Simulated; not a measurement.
input.yaml

```yaml
crystal:
  lattice:
    - [5.542133118, 0.0, 0.0]
    - [-2.771066559, 4.7996280713, 0.0]
    - [0.0, 0.0, 9.0902567576]
  atoms:
    - { symbol: Cs, position: [0.3333333333, 0.6666666667, 0.25] }
    - { symbol: Cs, position: [0.6666666667, 0.3333333333, 0.75] }
hamiltonian:
  xc: rpbe
  pseudopotentials:
    kind: paw
    paw:
      Cs: "pseudopotentials/Cs.paw"
basis:
  ecutwfc: 420
  fft_grid_basis: typed
kpoints:
  mp_grid: { grid: [7, 7, 4], shift: [0, 0, 0] }
magnetization:
  spin_polarized: false
scf:
  occupations: { method: fermi_dirac, width: 0.1 }
  lower_state_search: "off"
output:
  stress: true
  write_density: true
  write_potential: true
  elf: true
  volumetric_format: npy
```

and its output:

```
Engine: dft, aarch64-unknown-linux-gnu
Pseudopotentials: kind: paw
Pseudopotential: Cs, paw, valence charge 9, recommended cutoff 420 eV (normal) 
Functional definition: RPBE
  parameter kappa = 0.804
  parameter beta = 0.06672455060314922
  exchange = rpbe_x(kappa = kappa, mu = beta*pi^2/3)
  correlation = pbe_c(beta = beta)
Crystal: 2 atoms, lattice volume = 241.802 Å³
Basis set: ecut = 420 eV, 4735 PW (Γ)
Bands: 13, of which v1, the nominal top of the filled ones, is band 9 counted from 1 (8 counted from 0)
Symmetry: 24 space group operations
Space group: P63/mmc (ITA 194), of the structure as read, at distance tolerance 6.2e-5 Å
k-points: 24 of 196
Non-local potential: Cs, projectors of the file, l = 0: 3, l = 1: 2, l = 2: 2, l = 3: 2
PAW form: soft (Blöchl's): semilocal exchange-correlation on the pseudo side does not see the compensation charge
PAW frozen core: Cs, regenerated for the run's functional, and the local potential with it (the file was generated under x = pbe(κ = 0.804, μ = 0.2195149727645171), c = pbe(β = 0.06672455060314922))
PAW one-centre angular grid: Cs, 194 points (default); XC on 64 Gauss nodes
Initial density: superposition of atomic densities (neutral atoms: chi_scale 0, normalization atom), corrected by the library's trained network
Initial wavefunctions: pseudopotential atomic-orbital guess
Functional: x = rpbe, c = pbe(β = 0.06672455060314922)
SCF iter   1: F=—  HF=-11360.878183 eV  |F-HF|=—  |Δ(HF+E_count)|=         —  Δρ=8.89e-4  dr2=1.92e-3  ethr=1.77e-3  ⟨swp⟩=6.8  Hψ=2092  notcnv=0
SCF iter   2: F=—  HF=-11360.879715 eV  |F-HF|=—  |Δ(HF+E_count)|=   1.53e-3  Δρ=5.43e-4  dr2=1.07e-3  ethr=1.07e-5  ⟨swp⟩=2.3  Hψ=720  notcnv=0
SCF iter   3: F=—  HF=-11360.880765 eV  |F-HF|=—  |Δ(HF+E_count)|=   1.05e-3  Δρ=1.35e-4  dr2=2.01e-4  ethr=5.97e-6  ⟨swp⟩=2.8  Hψ=544  notcnv=0
SCF iter   4: F=—  HF=-11360.880852 eV  |F-HF|=—  |Δ(HF+E_count)|=   8.65e-5  Δρ=7.12e-5  dr2=3.85e-5  ethr=1.12e-6  ⟨swp⟩=1.8  Hψ=349  notcnv=0
SCF iter   5: F=—  HF=-11360.880902 eV  |F-HF|=—  |Δ(HF+E_count)|=   5.07e-5  Δρ=1.48e-5  dr2=1.18e-6  ethr=2.14e-7  ⟨swp⟩=2.4  Hψ=459  notcnv=0
SCF iter   6: F=—  HF=-11360.880904 eV  |F-HF|=—  |Δ(HF+E_count)|=   1.62e-6  Δρ=4.74e-6  dr2=1.05e-7  ethr=6.55e-9  ⟨swp⟩=2.5  Hψ=554  notcnv=0
SCF iter   7: F=-11360.880904 eV  HF=-11360.880904 eV  |F-HF|=8.79e-9  |Δ(HF+E_count)|=   2.53e-7  Δρ=1.35e-6  dr2=1.05e-8  ethr=5.56e-10  ⟨swp⟩=11.1  Hψ=2527  notcnv=0
SCF 1 converged in 7 iterations: F = -11360.880904 eV  dr2 = 1.05e-8
SCF converged after 7 iterations
Free energy (F): -11360.880904 eV
Harris-Foulkes:  -11360.880904 eV  (|F-HF|=8.79e-9)
Internal energy: -11360.802148 eV  (E = F + TS)
E sigma→0 (E₀):  -11360.841526 eV
Entropy (-TS):   -0.078756 eV (-39.378 meV/atom)
Fermi energy:    2.157354 eV
--- Per-component energies (eV) ---
  E_band       = -186.999242
  E_kinetic    = 281.832071
  E_local      = -805.818803  (includes V_loc(G=0)·N_el)
  E_nonlocal   = 59.321509
  E_hartree    = 283.633322
  E_xc         = -347.012489
  E_vxc        = -249.215456  (∫ρ·V_xc dr)
  E_paw        = -10151.388512  (= ΣΔE_a)
  E_vpaw       = -40.383332  (= ΣTr[D̂ρ^β])
  E_aug_tail   = -0.000003  (compensation charges beyond the density's cutoff)
  E_ewald      = -681.263844
  E_core_change = -0.105398  (= ΣΔE_core)
  E_smearing   = -0.078756  (= −TS)
  E_closure    = 0.000000  (closes the sum)
  Σ components = -11360.880904   (vs F -11360.880904, Δ=0.00e0)
--- Stress (GPa, compression-positive) ---
        0.167491      -0.000000       0.000000
       -0.000000       0.167491       0.000000
        0.000000       0.000000       0.171892
  P = ⅓ Tr σ = 0.1690 GPa (1.690 kbar)
--- Band table (eV; the first three rows and the last of 24) ---
  k-point 0: bands = ["-21.7736", "-21.7690", "-8.6570", "-8.5629", "-8.5629", "-8.5480", "-8.5480", "-8.5477", "0.5389", "2.1563", "2.8240", "4.5405", "4.5405"]
  k-point 1: bands = ["-21.7729", "-21.7697", "-8.6414", "-8.5642", "-8.5607", "-8.5607", "-8.5502", "-8.5502", "0.6912", "1.7161", "3.2081", "4.3048", "4.5114"]
  k-point 2: bands = ["-21.7713", "-21.7713", "-8.6032", "-8.6032", "-8.5554", "-8.5554", "-8.5554", "-8.5554", "1.1174", "1.1174", "3.7683", "3.7683", "4.5546"]
  k-point 23: bands = ["-21.7679", "-21.7679", "-8.6390", "-8.6390", "-8.6075", "-8.6075", "-8.5691", "-8.5691", "2.6311", "2.6311", "3.1701", "3.1701", "3.3782"]
```

Time and hardware: the RPBE equation of state behind this (2 atoms in its input) took 2.7 s of wall time on 2 threads of Arm Neoverse V2. The host was shared, and the program was a development build.
